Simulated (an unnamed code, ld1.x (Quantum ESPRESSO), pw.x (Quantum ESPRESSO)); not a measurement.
## Sn (Z = 50): does the RRKJ potential hold in the solid?

| Quantity | Value |
| --- | --- |
| Element | Sn |
| Generator | ld1.x (Quantum ESPRESSO) 7.5 |
| Type | norm-conserving RRKJ (Kleinman–Bylander form) |
| Functional | PBEsol |
| Relativity | scalar-relativistic |
| Frozen core | [Kr] |
| Valence charge | 14 |
| Reference configuration | 4d10 5s2 5p2 |
| Partial waves | 5s (bound): rc 2.10 bohr; 5p (bound): rc 2.75 bohr; 4d (bound): rc 1.30 bohr |
| Local potential | all-electron potential smoothed inside 2.60 bohr (lloc = -1) |
| Core correction | none |
| rho0 | 0.005 |

Atomic tests: cutoffs needed: 90 Ry and 90 Ry (the cutoffs (Ry, on a coarse ladder) from which the occupation-weighted sum of valence levels, in a spherical-Bessel basis at the reference potential, stays within 10 and 1 mRy of its value at 400 Ry); ghost test: no extra level below or beside the all-electron valence levels (s, p, d, f tested) (spherical-Bessel basis up to 400 Ry, 20 bohr box); largest excitation error: -274 meV (all-electron minus pseudo) for 4d9 5s2 5p2, out of 7 test configurations.

Crystal test: bcc Sn in pw.x 7.5, no spin, 12³ k-points, Fermi–Dirac smearing 0.01 Ry, cutoffs 110/440 Ry. The reference is all-electron LAPW (unnamed code) with the same functional, mesh and smearing; V0 and B0 come from Birch–Murnaghan fits to the pressures at five volumes. Errors are pseudo minus all-electron; Δ is the rms difference of the E(V) curves that follow from these fits, minima aligned, over ±6 % about the mean V0. Mesh and smearing are coarse, so the numbers serve the comparison and aren't converged zero-temperature values; the lattice is a test structure that the element need not adopt.

| V (Å³/atom) | P all-electron (GPa) | P pseudo (GPa) |
| --- | --- | --- |
| 24.912 | 2.89 | 4.93 |
| 25.567 | 1.21 | 3.04 |
| 26.223 | -0.25 | 1.41 |
| 26.879 | -1.50 | -0.01 |
| 27.534 | -2.59 | -1.24 |

All-electron: a0 = 3.738 Å (V0 = 26.10 Å³/atom), B0 = 55.2 GPa.

Pseudopotential: mean pressure error (GPa): +1.67; a0 (Å): 3.774; a0 error (%): +0.97; B0 error (%): -1.8; Δ (meV/atom): 9.2. This is a poor potential for the solid.

Problem. At the middle volume, how do free energy and pressure move when the wave cutoff is lowered (ecutrho kept at four times it)?

Solution.

| cutoff (Ry) | shift of F (meV/atom) | shift of P (GPa) |
| --- | --- | --- |
| 50 | +14727.0 | -372.08 |
| 66 | +1562.2 | -67.11 |
| 88 | +13.5 | -1.42 |

The run at the middle volume (72 k-points, 6 iterations) took about 44 s on one core of a shared host (Neoverse-V1, 64 threads, 495 GiB, load 11).
